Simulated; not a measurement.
# A defect in a wire: Ni wire along [100], 4 atoms a period, Cu and Cu in place of neighbours Ni and Ni, part 2 of 4

What does the defect do to the conductance?

DFT PBE, plane waves, PAW; relaxation of a wire's period (the session's first sound run).

So far. Step 2 (Relaxing the period): The cell's length comes to 2.372 Å with an absolute moment of 3.58 μB a cell. That is -33 % against the start, more than a small adjustment. 4 contacts a cell pass between under 1.1 and over 1.27 times the sum of covalent radii, so the wire has rearranged from the shape that names it.

## Step 3: Bands of the perfect wire

This step: DFT PBE, plane waves, PAW; channels and complex bands of a perfect wire.

At the relaxed period the Bloch states of the perfect wire are found at each energy: those that move forward count the open channels, and those that decay describe how a disturbance dies away inside the wire itself. An energy step of 0.035 eV is under the 0.039 eV that the program asks for its thermal average at 300 K.

input.yaml reads:

```yaml
crystal:
  lattice:
    - [8.56, 0.0, 0.0]
    - [0.0, 8.56, 0.0]
    - [0.0, 0.0, 2.3719145494]
  atoms:
    - { symbol: Ni, position: [0.380604876, 0.380604876, 0.0], spin: 0.83 }
    - { symbol: Ni, position: [0.619395124, 0.619395124, 0.0], spin: 0.83 }
    - { symbol: Ni, position: [0.380604876, 0.619395124, 0.5], spin: 0.83 }
    - { symbol: Ni, position: [0.619395124, 0.380604876, 0.5], spin: 0.83 }
magnetization:
  spin_polarized: true
kpoints:
  mp_grid: { grid: [1, 1, 34] }
scf:
  occupations: { method: fermi_dirac, width: 0.05 }
hamiltonian:
  xc: pbe
output:
  transmission:
    e_range: [-1.26, 1.26]
    de: 0.035
    kmesh: [1, 1]
    reduced_basis: true
    leads: [[0, 0]]
basis:
  ecutwfc: "350 eV"
```

The run is started by

```
$ dft run input.yaml --threads 4 --pin off --max-ram 16384MiB --backend cpu --events-out ev --progress --plain --runs-dir out
```

Numbers of over 12 decimals in the logs are rounded to 6 here.

The log of the run:

```text
Warning: basis.ecutwfc = 350 eV is below the records' recommended 420 eV, and the density's cutoff is lower with it unless basis.ecutrho_ratio is high enough to keep the records' density cutoff: compare with a run at a higher cutoff
[...]
Crystal: 4 atoms, lattice volume = 173.799 Å³
Basis set: ecut = 350 eV, 2639 PW (Γ)
Bands: 46, of which v1, the nominal top of the filled ones, is band 36 counted from 1 (35 counted from 0)
Symmetry: 16 space group operations
[...]
k-points: 18 of 34
[...]
Starting moments: Σ|m| = 3.32 μB on 4 of 4 sites
[...]
SCF iter   1: F=—  HF=-23348.772377 eV  |F-HF|=—  |Δ(HF+E_count)|=         —  Δρ=2.84e-2 (↑2.84e-2 ↓2.03e-2)  dr2=6.83e0  dr2_m=3.84e-1  M=3.595 μB ∫|m|=3.764 μB  β_m=0.30  ethr=3.10e-3  ⟨swp⟩=8.6  Hψ=7810  notcnv=0  defer=1
[...]
SCF iter  10: F=-23353.491925 eV  HF=-23353.491925 eV  |F-HF|=2.51e-10  |Δ(HF+E_count)|=   1.17e-8  Δρ=7.99e-7 (↑7.67e-7 ↓7.99e-7)  dr2=4.03e-10  dr2_m=7.08e-10  M=3.170 μB ∫|m|=3.537 μB  ethr=1.72e-11  ⟨swp⟩=9.4  Hψ=6646  notcnv=0
SCF 1 converged in 10 iterations: F = -23353.491925 eV  dr2 = 4.03e-10
[...]
transmission: 5 of 10 steps passed
transmission: 10 of 10 steps passed
SCF converged after 10 iterations
Magnetization: 3.1704 μB (37.5852 up, 34.4148 down)
Absolute magnetization: 3.5399 μB (∫|ρ↑−ρ↓|, with the PAW one-centre terms)
[...]
Per-site moments (μB) at R_I (Å): [(0.817806, 0.974811), (0.817806, 0.974811), (0.817806, 0.974811), (0.817806, 0.974811)]
Free energy (F): -23353.491925 eV
[...]
Internal energy: -23353.422315 eV  (E = F + TS)
E sigma→0 (E₀):  -23353.457120 eV
Entropy (-TS):   -0.069609 eV (-17.402 meV/atom)
Fermi energy:    1.209308 eV
[...]
--- Band table (eV; the first three rows and the last of 36) ---
  k-point 0 ↑: bands = [... 32 lower, 0.2708, 0.3557, 0.3557, 0.5571, 0.5571, 0.6715, 0.7139, 2.1966, ... 6 higher]
  k-point 1 ↑: bands = [... 32 lower, 0.2807, 0.3797, 0.3797, 0.5470, 0.5470, 0.6232, 0.6821, 2.2652, ... 6 higher]
  k-point 2 ↑: bands = [... 32 lower, 0.3054, 0.4421, 0.4421, 0.4996, 0.5238, 0.5238, 0.5975, 2.4491, ... 6 higher]
  k-point 17 ↓: bands = [... 32 lower, 1.2085, 1.2085, 1.5457, 1.5457, 3.7404, 3.7404, 4.8513, 4.8513, ... 6 higher]
--- Transmission ---
  basis      : 545 plane waves across, 5 finite elements along
  points     : 1, standing for a mesh of 1 x 1
  filling    : by the input's occupations and mesh, since the crystals that have channels conduct as metals do. If one of these is a semiconductor, that mesh has misplaced its level
  energies   : 73 from -1.260000 to 1.260000 eV about the Fermi level, 0.035000 eV apart; the leads are filled to 0.000000 eV, and channels, transmission and decay are at 0.000000 eV
  crystal 0  : Ni4, at the sites [0, 0], period 2.3719 Å: whole cells are its period
    offset         : up to 0.0000 Å between an atom of the period and one for which it stands
    filled         : 4.6 meV over the level at which it is neutral
    channels       : 3.000000e0 up, 1.100000e1 down
    conductance    : 6.8611e14 S/m² at 300 K; may be off by some 0.0 % by where its bands' edges are placed, 0.2 % from the distance to neutral
```

Wall time 7.7 min (4 threads of Arm Neoverse V2, shared host); peak memory 2.7 GiB.

The column dr2 measures how far the density is from self-consistency, as an energy; F and HF (Harris–Foulkes) agree once it is small.

Numbers from this step:

| Quantity | Value |
| --- | --- |
| energy at zero smearing | -23353.4571 eV |
| total moment | 3.170 μB |
| absolute moment | 3.540 μB |
| channels at the energy nearest the Fermi level, spin up | 3 |
| channels at the energy nearest the Fermi level, spin down | 11 |
| conductance of the lead as this run defines it | 6.489 G₀ |
| band gap | 0 eV |

Table of open channels of the lead by energy, zero at the Fermi level:

```csv
energy (eV),spin up,spin down
-1.26,5,9
-1.19,5,9
-1.08,8,9
-1.01,8,9
-0.91,11,7
-0.84,13,3
-0.73,5,7
-0.67,9,7
-0.56,5,5
-0.49,3,7
-0.39,3,4
-0.32,3,8
-0.21,3,6
-0.14,3,6
-0.04,3,11
0.00,3,11
0.04,3,11
0.14,3,7
0.21,3,11
0.32,3,7
0.39,3,5
0.49,3,3
0.56,3,3
0.67,3,3
0.73,3,3
0.84,3,3
0.91,3,3
1.01,4,4
1.08,4,4
1.19,5,4
1.26,5,5
```

Spin up; the slowest values at each energy, most degenerate partners merged, listed up to 1.5 1/Å. Table of Im kz of the slowest decaying states by energy, zero at the Fermi level:

```csv
energy (eV),decay 1 (Å⁻¹),decay 2 (Å⁻¹),decay 3 (Å⁻¹),decay 4 (Å⁻¹)
-1.190,0.0987,0.116,0.181,0.257
-1.085,0.0679,0.221,0.230,0.335
-1.015,0.186,0.189,0.218,0.220
-0.910,0.115,0.309,0.516,1.12
-0.805,0.0467,0.190,0.371,0.653
-0.700,0.0284,0.340,0.394,0.420
-0.595,0.0357,0.173,0.461,0.473
-0.490,0.0347,0.0744,0.195,0.271
-0.385,0.125,0.134,0.269,0.331
-0.315,0.146,0.165,0.307,0.361
-0.210,0.167,0.195,0.357,0.398
-0.105,0.181,0.215,0.400,0.427
0.000,0.189,0.228,0.438,0.451
0.105,0.193,0.235,0.471,0.473
0.210,0.194,0.238,0.489,0.506
0.315,0.190,0.236,0.503,0.538
0.385,0.186,0.233,0.511,0.558
0.490,0.177,0.226,0.523,0.552
0.595,0.163,0.214,0.523,0.532
0.700,0.144,0.198,0.493,0.540
0.805,0.119,0.177,0.462,0.546
0.910,0.0789,0.149,0.430,0.551
1.015,0.109,0.395,0.555,0.713
1.085,0.0662,0.369,0.557,0.728
1.190,0.328,0.559,0.750,0.810
```

Spin down; the slowest values at each energy, most degenerate partners merged, listed up to 1.5 1/Å. The Im kz of the slowest decaying states by energy, zero at the Fermi level:

```csv
energy (eV),decay 1 (Å⁻¹),decay 2 (Å⁻¹),decay 3 (Å⁻¹),decay 4 (Å⁻¹)
-1.190,0.383,0.417,0.522,0.635
-1.085,0.368,0.378,0.484,0.539
-1.015,0.322,0.351,0.353,0.548
-0.910,0.211,0.307,0.324,0.553
-0.805,0.0932,0.103,0.113,0.126
-0.700,0.138,0.159,0.172,0.223
-0.595,0.0451,0.122,0.140,0.172
-0.490,0.0889,0.0948,0.146,0.146
-0.385,0.0202,0.0597,0.0747,0.114
-0.315,0.188,0.215,0.234,0.370
-0.210,0.103,0.206,0.268,0.284
-0.105,0.133,0.144,0.324,0.333
0.000,0.370,0.459,0.502,0.813
0.105,0.0556,0.409,0.561,0.577
0.210,0.443,0.642,0.658,0.952
0.315,0.0927,0.208,0.475,0.698
0.385,0.135,0.190,0.339,0.494
0.490,0.0468,0.0569,0.232,0.266
0.595,0.0715,0.0975,0.294,0.315
0.700,0.0787,0.114,0.344,0.352
0.805,0.0747,0.119,0.381,0.386
0.910,0.0584,0.114,0.403,0.424
1.015,0.0983,0.422,0.459,0.487
1.085,0.0803,0.433,0.464,0.481
1.190,0.0122,0.429,0.446,0.513
```

By hand: the program gives 6.8611 × 10^14 S/m² over the cell's cross-section of 73.27 Å² = 7.327 × 10^-19 m², so one cell conducts 5.027 × 10^-4 S. Divided by G0 = 2e²/h = 7.748 × 10^-5 S this is 6.49 G0, a resistance of 1.99 kΩ.

At the computed energy nearest the Fermi level there are 3 spin-up and 11 spin-down channels, and the thermal average gives 6.49 G₀.

## Step 4: Relaxation of the scattering region

This step: DFT PBE, plane waves, PAW; relaxation of a junction in a wire, ends held.

System of this step: Ni wire along [100], 4 atoms a period, Cu and Cu in place of neighbours Ni and Ni. The cell holds 36 atoms: 34 Ni and 2 Cu. Cell: a = 8.560 Å, b = 8.560 Å, c = 21.347 Å, α = 90.0°, β = 90.0°, γ = 90.0°. Regions: held atoms, 24 atoms (24 Ni); free atoms, 12 atoms (10 Ni and 2 Cu). Vacuum lies along a and b. The structure's axis is c.

12 atoms at the defect are free to relax, while 24 stay where the perfect wire has them, so that the ends still repeat as a lead. The cutoff is set under the files' recommended one to save time.

input.yaml reads:

```yaml
crystal:
  lattice:
    - [8.56, 0.0, 0.0]
    - [0.0, 8.56, 0.0]
    - [0.0, 0.0, 21.3472309445]
  atoms:
    - { symbol: Ni, position: [0.380604876, 0.380604876, 0.0], spin: 0.83 }
    - { symbol: Ni, position: [0.619395124, 0.619395124, 0.0], spin: 0.83 }
    - { symbol: Ni, position: [0.380604876, 0.619395124, 0.055555556], spin: 0.83 }
    - { symbol: Ni, position: [0.619395124, 0.380604876, 0.055555556], spin: 0.83 }
    - { symbol: Ni, position: [0.380604876, 0.380604876, 0.111111111], spin: 0.83 }
    - { symbol: Ni, position: [0.619395124, 0.619395124, 0.111111111], spin: 0.83 }
    - { symbol: Ni, position: [0.380604876, 0.619395124, 0.166666667], spin: 0.83 }
    - { symbol: Ni, position: [0.619395124, 0.380604876, 0.166666667], spin: 0.83 }
    - { symbol: Ni, position: [0.380604876, 0.380604876, 0.222222222], spin: 0.83 }
    - { symbol: Ni, position: [0.619395124, 0.619395124, 0.222222222], spin: 0.83 }
    - { symbol: Ni, position: [0.380604876, 0.619395124, 0.277777778], spin: 0.83 }
    - { symbol: Ni, position: [0.619395124, 0.380604876, 0.277777778], spin: 0.83 }
    - { symbol: Ni, position: [0.380604876, 0.380604876, 0.333333333], spin: 0.83 }
    - { symbol: Ni, position: [0.619395124, 0.619395124, 0.333333333], spin: 0.83 }
    - { symbol: Ni, position: [0.380604876, 0.619395124, 0.388888889], spin: 0.83 }
    - { symbol: Ni, position: [0.619395124, 0.380604876, 0.388888889], spin: 0.83 }
    - { symbol: Ni, position: [0.380604876, 0.380604876, 0.444444444], spin: 0.83 }
    - { symbol: Cu, position: [0.619395124, 0.619395124, 0.444444444] }
    - { symbol: Ni, position: [0.380604876, 0.619395124, 0.5], spin: 0.83 }
    - { symbol: Cu, position: [0.619395124, 0.380604876, 0.5], spin: 0.2 }
    - { symbol: Ni, position: [0.380604876, 0.380604876, 0.555555556], spin: 0.83 }
    - { symbol: Ni, position: [0.619395124, 0.619395124, 0.555555556], spin: 0.83 }
    - { symbol: Ni, position: [0.380604876, 0.619395124, 0.611111111], spin: 0.83 }
    - { symbol: Ni, position: [0.619395124, 0.380604876, 0.611111111], spin: 0.83 }
    - { symbol: Ni, position: [0.380604876, 0.380604876, 0.666666667], spin: 0.83 }
    - { symbol: Ni, position: [0.619395124, 0.619395124, 0.666666667], spin: 0.83 }
    - { symbol: Ni, position: [0.380604876, 0.619395124, 0.722222222], spin: 0.83 }
    - { symbol: Ni, position: [0.619395124, 0.380604876, 0.722222222], spin: 0.83 }
    - { symbol: Ni, position: [0.380604876, 0.380604876, 0.777777778], spin: 0.83 }
    - { symbol: Ni, position: [0.619395124, 0.619395124, 0.777777778], spin: 0.83 }
    - { symbol: Ni, position: [0.380604876, 0.619395124, 0.833333333], spin: 0.83 }
    - { symbol: Ni, position: [0.619395124, 0.380604876, 0.833333333], spin: 0.83 }
    - { symbol: Ni, position: [0.380604876, 0.380604876, 0.888888889], spin: 0.83 }
    - { symbol: Ni, position: [0.619395124, 0.619395124, 0.888888889], spin: 0.83 }
    - { symbol: Ni, position: [0.380604876, 0.619395124, 0.944444444], spin: 0.83 }
    - { symbol: Ni, position: [0.619395124, 0.380604876, 0.944444444], spin: 0.83 }
magnetization:
  spin_polarized: true
kpoints:
  mp_grid: { grid: [1, 1, 2] }
scf:
  occupations: { method: fermi_dirac, width: 0.1 }
hamiltonian:
  xc: pbe
relax:
  constraints:
    - { sites: [0, 1, 2, 3, 4, 5, 6, 7, 8, 9, 10, 11, 24, 25, 26, 27, 28, 29, 30, 31, 32, 33, 34, 35] }
  f_tol: 0.06
  max_steps: 35
basis:
  ecutwfc: "350 eV"
```

The log of the run:

```text
[...]
Crystal: 36 atoms, lattice volume = 1564.188 Å³
Basis set: ecut = 350 eV, 23241 PW (Γ), exchange–correlation on 108×108×270 points (8 copies of the dense FFT grid, shifted against one another)
Bands: 408, of which v1, the nominal top of the filled ones, is band 325 counted from 1 (324 counted from 0)
Symmetry: 1 space group operations
[...]
k-points: 2
[...]
Starting moments: Σ|m| = 28.42 μB on 35 of 36 sites
[...]
SCF iter   1: F=—  HF=-211711.296759 eV  |F-HF|=—  |Δ(HF+E_count)|=         —  Δρ=8.94e-2 (↑7.41e-2 ↓8.94e-2)  dr2=5.75e2  dr2_m=1.49e0  M=26.367 μB ∫|m|=28.091 μB  β_m=0.30  ethr=3.10e-3  ⟨swp⟩=7.2  Hψ=7394  notcnv=0  defer=85
[...]
SCF iter  17: F=-211753.610969 eV  HF=-211753.611011 eV  |F-HF|=4.23e-5  |Δ(HF+E_count)|=   4.56e-6  Δρ=4.09e-5 (↑1.35e-5 ↓4.09e-5)  dr2=4.71e-5  dr2_m=4.04e-6  M=26.852 μB ∫|m|=29.718 μB  ethr=4.10e-9  ⟨swp⟩=2.0  Hψ=4179  notcnv=0
SCF 1 converged in 17 iterations: F = -211753.610969 eV  dr2 = 4.71e-5
[...]
relax step   1: F+E_penalty+E_count = -211753.61096896 eV  Δ(F+E_penalty+E_count) = +0.000e0 eV  max|allowed force component| = 6.368e-1 eV/Å  Δτ_max = 0.0000 Å  (17 SCF iters, dr2 threshold 9.00e-5 eV, accepted)
[...]
SCF iter   8: F=-211753.670348 eV  HF=-211753.670353 eV  |F-HF|=4.76e-6  |Δ(HF+E_count)|=   1.93e-6  Δρ=1.16e-5 (↑5.74e-6 ↓1.16e-5)  dr2=4.85e-6  dr2_m=3.31e-7  M=26.858 μB ∫|m|=29.729 μB  ethr=7.83e-10  ⟨swp⟩=1.0  Hψ=4282  notcnv=0
SCF 2 converged in 8 iterations: F = -211753.670348 eV  dr2 = 4.85e-6
[...]
relax step   2: F+E_penalty+E_count = -211753.67034801 eV  Δ(F+E_penalty+E_count) = -5.938e-2 eV  max|allowed force component| = 4.156e-1 eV/Å  Δτ_max = 0.0367 Å  (8 SCF iters, dr2 threshold 2.53e-5 eV, accepted)
SCF iter   1: F=—  HF=-211753.740795 eV  |F-HF|=—  |Δ(HF+E_count)|=         —  Δρ=1.85e-3 (↑1.53e-3 ↓1.85e-3)  dr2=9.01e-2  dr2_m=9.26e-3  M=26.872 μB ∫|m|=29.734 μB  β_m=0.30  ethr=1.53e-4  ⟨swp⟩=4.5  Hψ=4719  notcnv=0  defer=166
[...]
SCF iter   9: F=-211753.724968 eV  HF=-211753.724975 eV  |F-HF|=7.09e-6  |Δ(HF+E_count)|=   1.29e-7  Δρ=1.54e-5 (↑3.35e-6 ↓1.54e-5)  dr2=7.29e-6  dr2_m=7.39e-7  M=26.864 μB ∫|m|=29.740 μB  ethr=2.80e-10  ⟨swp⟩=2.0  Hψ=4766  notcnv=0
SCF 3 converged in 9 iterations: F = -211753.724968 eV  dr2 = 7.29e-6
relax step   3: F+E_penalty+E_count = -211753.72496811 eV  Δ(F+E_penalty+E_count) = -5.462e-2 eV  max|allowed force component| = 3.697e-2 eV/Å  Δτ_max = 0.0910 Å  (9 SCF iters, dr2 threshold 1.08e-5 eV, accepted)
[...]
SCF iter   4: F=-211753.724975 eV  HF=-211753.724975 eV  |F-HF|=7.75e-8  |Δ(HF+E_count)|=   6.02e-9  Δρ=1.74e-6 (↑4.46e-7 ↓1.74e-6)  dr2=8.38e-8  dr2_m=1.35e-8  M=26.864 μB ∫|m|=29.741 μB  ethr=1.27e-11  ⟨swp⟩=2.0  Hψ=4636  notcnv=0
SCF 4 converged in 4 iterations: F = -211753.724975 eV  dr2 = 8.38e-8
relax step   4: F+E_penalty+E_count = -211753.72497497 eV  Δ(F+E_penalty+E_count) = -6.861e-6 eV  max|allowed force component| = 3.689e-2 eV/Å  Δτ_max = 0.0000 Å  (4 SCF iters, accepted)
SCF converged after 4 iterations
Magnetization: 26.8640 μB (338.4320 up, 311.5680 down)
Absolute magnetization: 29.7617 μB (∫|ρ↑−ρ↓|, with the PAW one-centre terms)
[...]
Per-site moments (μB) at R_I (Å): [(0.817450, 0.974811), (0.818250, 0.974811), (0.820768, 0.974811), (0.821019, 0.974811), (0.818617, 0.974811), (0.817430, 0.974811), (0.820924, 0.974811), (0.820289, 0.974811), (0.812684, 0.974811), (0.820814, 0.968486), (0.815857, 0.974165), (0.819219, 0.961711), (0.814699, 0.971442), (0.802945, 0.968486), (0.770709, 0.970653), (0.750131, 0.961711), (0.751733, 0.968506), (0.043712,  [...]
Free energy (F): -211753.724975 eV
[...]
Internal energy: -211751.408114 eV  (E = F + TS)
E sigma→0 (E₀):  -211752.566545 eV
Entropy (-TS):   -2.316861 eV (-64.357 meV/atom)
Fermi energy:    1.225054 eV
[...]
--- Forces (eV/Å), atoms counted from 1 ---
  atom   1  Ni    -0.03010505    -0.02696447    -0.00451396
  atom   2  Ni     0.02959805     0.03211679    -0.01535216
  atom   3  Ni    -0.02856016     0.02919215     0.00781085
  atom   4  Ni     0.03366177    -0.03130142    -0.00758074
  atom   5  Ni    -0.02930269    -0.02972099     0.01016675
  atom   6  Ni     0.02328987     0.02215767     0.02363336
  atom   7  Ni    -0.03509953     0.03267554    -0.03297783
  atom   8  Ni     0.01950662    -0.03318339    -0.02412074
  atom   9  Ni    -0.03384716    -0.02971042    -0.02840287
  atom  10  Ni     0.00936121     0.01944724    -0.05784325
  atom  11  Ni    -0.00141210     0.02541072     0.04037729
  atom  12  Ni     0.02585050    -0.01823910    -0.06499517
  atom  13  Ni    -0.02569287    -0.00937486     0.01133534
  atom  14  Ni    -0.00005948     0.01347128     0.02231374
  atom  15  Ni     0.03527406    -0.02880171     0.01065456
  atom  16  Ni    -0.03674040     0.03049492     0.01831823
  atom  17  Ni     0.01389109     0.00563559     0.02770341
  atom  18  Cu     0.03039892     0.03189525     0.00201975
  atom  19  Ni     0.01397712    -0.00572173    -0.02775339
  atom  20  Cu     0.03045057    -0.03199038    -0.00244440
  atom  21  Ni     0.03536311     0.02896076    -0.01068550
  atom  22  Ni    -0.03689391    -0.03052570    -0.01807351
  atom  23  Ni    -0.02553653     0.00921600    -0.01130844
  atom  24  Ni    -0.00019470    -0.01332279    -0.02219928
  atom  25  Ni    -0.00137362    -0.02531788    -0.04035301
  atom  26  Ni     0.02578378     0.01821219     0.06501456
  atom  27  Ni    -0.03384563     0.02971489     0.02844464
  atom  28  Ni     0.00936412    -0.01944800     0.05786794
  atom  29  Ni    -0.03509858    -0.03267356     0.03298336
  atom  30  Ni     0.01950324     0.03318040     0.02412190
  atom  31  Ni    -0.02929878     0.02971643    -0.01017035
  atom  32  Ni     0.02328824    -0.02215593    -0.02363063
  atom  33  Ni    -0.02855900    -0.02919003    -0.00781013
  atom  34  Ni     0.03365910     0.03129973     0.00758141
  atom  35  Ni    -0.03010422     0.02696414     0.00451420
  atom  36  Ni     0.02959826    -0.03211665     0.01535279
  max |Σ_I F_I| component: 9.52e-5 eV/Å
--- Relaxed structure (4 steps of the walk, 4 accepted, 0 SCFs on fresh bases) ---
  F+E_penalty+E_count = -211753.72497497 eV   max|allowed force component| = 3.689e-2 eV/Å
  atoms:
    - { symbol: Ni, position: [0.380605, 0.380605, 0.0] }
    - { symbol: Ni, position: [0.619395, 0.619395, 0.0] }
    - { symbol: Ni, position: [0.380605, 0.619395, 0.055556] }
    - { symbol: Ni, position: [0.619395, 0.380605, 0.055556] }
    - { symbol: Ni, position: [0.380605, 0.380605, 0.111111111] }
    - { symbol: Ni, position: [0.619395, 0.619395, 0.111111111] }
    - { symbol: Ni, position: [0.380605, 0.619395, 0.166667] }
    - { symbol: Ni, position: [0.619395, 0.380605, 0.166667] }
    - { symbol: Ni, position: [0.380605, 0.380605, 0.222222222] }
    - { symbol: Ni, position: [0.619395, 0.619395, 0.222222222] }
    - { symbol: Ni, position: [0.380605, 0.619395, 0.277778] }
    - { symbol: Ni, position: [0.619395, 0.380605, 0.277778] }
    - { symbol: Ni, position: [0.379813, 0.379262, 0.333307] }
    - { symbol: Ni, position: [0.620796, 0.619938, 0.332204] }
    - { symbol: Ni, position: [0.383493, 0.619124, 0.388593] }
    - { symbol: Ni, position: [0.620152, 0.381084, 0.386991] }
    - { symbol: Ni, position: [0.384590, 0.381886, 0.444278] }
    - { symbol: Cu, position: [0.632235, 0.626900, 0.444834] }
    - { symbol: Ni, position: [0.384587, 0.618119, 0.500168] }
    - { symbol: Cu, position: [0.632233, 0.373106, 0.499613] }
    - { symbol: Ni, position: [0.383490, 0.380878, 0.555853] }
    - { symbol: Ni, position: [0.620153, 0.618921, 0.557454] }
    - { symbol: Ni, position: [0.379810, 0.620743, 0.611138] }
    - { symbol: Ni, position: [0.620797, 0.380061, 0.612240] }
    - { symbol: Ni, position: [0.380605, 0.380605, 0.666667] }
    - { symbol: Ni, position: [0.619395, 0.619395, 0.666667] }
    - { symbol: Ni, position: [0.380605, 0.619395, 0.722222] }
    - { symbol: Ni, position: [0.619395, 0.380605, 0.722222] }
    - { symbol: Ni, position: [0.380605, 0.380605, 0.777778] }
    - { symbol: Ni, position: [0.619395, 0.619395, 0.777778] }
    - { symbol: Ni, position: [0.380605, 0.619395, 0.833333] }
    - { symbol: Ni, position: [0.619395, 0.380605, 0.833333] }
    - { symbol: Ni, position: [0.380605, 0.380605, 0.888889] }
    - { symbol: Ni, position: [0.619395, 0.619395, 0.888889] }
    - { symbol: Ni, position: [0.380605, 0.619395, 0.944444] }
    - { symbol: Ni, position: [0.619395, 0.380605, 0.944444] }
```

Run time: 3.8 min. Hardware: 4 threads; peak memory 6.5 GiB.

Relaxation path:

```csv
step,energy less that of the first step (eV),largest force component (eV/Å)
1,0.0000,0.6368
2,-0.0594,0.4156
3,-0.1140,0.0370
4,-0.1140,0.0369
```

The atoms that moved most (Å):

```csv
atom,dx,dy,dz,length
Cu18,0.110,0.064,0.008,0.128
Cu20,0.110,-0.064,-0.008,0.128
Ni22,0.006,-0.004,0.041,0.041
Ni16,0.006,0.004,-0.041,0.041
Ni17,0.034,0.011,-0.004,0.036
Ni19,0.034,-0.011,0.004,0.036
Ni24,0.012,-0.005,0.024,0.027
Ni14,0.012,0.005,-0.024,0.027
```

This step gave:

```
energy at zero smearing : -211752.5665 eV
total moment            : 26.86 μB
absolute moment         : 29.76 μB
```

Site moment by element, in μB:

```csv
element,atoms,mean,spread (r.m.s.),least,largest
Ni,34,0.807,0.023,0.750,0.821
Cu,2,0.044,0.000,0.044,0.044
```

The atoms farthest from the mean of their element:

```csv
atom,"x, y, z (Å)",site moment (μB)
Ni22,"5.31, 5.30, 11.90",0.750
Ni16,"5.31, 3.26, 8.26",0.750
Ni17,"3.29, 3.27, 9.48",0.752
Ni19,"3.29, 5.29, 10.68",0.752
Ni15,"3.28, 5.30, 8.30",0.771
Ni21,"3.28, 3.26, 11.87",0.771
Ni34,"5.30, 5.30, 18.98",0.821
Ni4,"5.30, 3.26, 1.19",0.821
```

The largest force component on a free atom ends at 0.037 eV/Å, under the limit of 0.06. The first Cu ends nearest to Ni at 2.41 Å, Ni at 2.41 Å, Ni at 2.43 Å, Ni at 2.44 Å, Ni at 2.45 Å, Cu at 2.47 Å and Ni at 2.98 Å.

(Continued in part 3 of 4.)

[Logs are printed without paths, hosts, clocks, repeated set-up lines and the standing remarks that a program may print on its own settings, such as how far it seeks lower states.]

[Hosts, paths, dates, database ids (printed as entryN), source tags and the programs' standing remarks are cut or masked in the printed files.]
